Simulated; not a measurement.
The calculation used DFT PBE, scalar-relativistic, plane waves, PAW. Settings: cutoff 420 eV, Γ-centred meshes spaced at most about 0.3 Å⁻¹, and about 0.25 Å⁻¹ or finer for metals (2π included), Gaussian smearing. No spin polarisation.

All energies are static (0 K, no zero-point motion).

Compare these two cells of GaSi2S2, each relaxed at this level.

A.

```
CELL_PARAMETERS angstrom
3.92564 0.00000 0.00000
-1.96282 3.39970 0.00000
0.00000 0.00000 7.81713
ATOMIC_POSITIONS crystal
Ga 0.00000 0.00000 0.00000
Si 0.66667 0.33333 0.54774
Si 0.33333 0.66667 0.45226
S 0.66667 0.33333 0.82538
S 0.33333 0.66667 0.17462
```

B.

```
CELL_PARAMETERS angstrom
1.67261 0.96568 10.44968
-1.67261 0.96568 10.44968
0.00000 -1.93136 10.44968
ATOMIC_POSITIONS crystal
Ga 0.00000 0.00000 0.00000
Si 0.60682 0.60682 0.60682
Si 0.39318 0.39318 0.39318
S 0.23232 0.23232 0.23232
S 0.76768 0.76768 0.76768
```

Question: Which form is favoured at zero pressure, and by what margin per atom?

Answer: A is lower, by 70 meV/atom. A has space group P-3m1 (No. 164), 20.9 Å³/atom and no gap on its mesh; B has space group R-3m (No. 166), 20.3 Å³/atom and no gap. The shortest distance is 2.17 Å (Si–S) in A and 2.32 Å (Si–S) in B. A holds Si–Si nets (shortest 2.39 Å); in B the shortest Si–Si distance is 3.35 Å. In A, Ga has 6 S at 2.65 Å; Si is surrounded by 1 S at 2.17 Å and 3 Si at 2.39 Å; S is surrounded by 1 Si at 2.17 Å and 3 Ga at 2.65 Å. In B, Ga has 6 Si at 2.69 Å; Si is surrounded by 3 S at 2.32 Å and 3 Ga at 2.69 Å; S has 3 Si at 2.32 Å. Both come from invented guesses.

Weakly bound directions are ill-defined at this level, which has no dispersion term (R-3m), and this can change margins and order among such cells. In P-3m1, R-3m an odd number of electrons in the primitive cell allows no gap without spin; a larger cell or a magnetic state could open one. Cells relaxed within their symmetry can be saddle points.
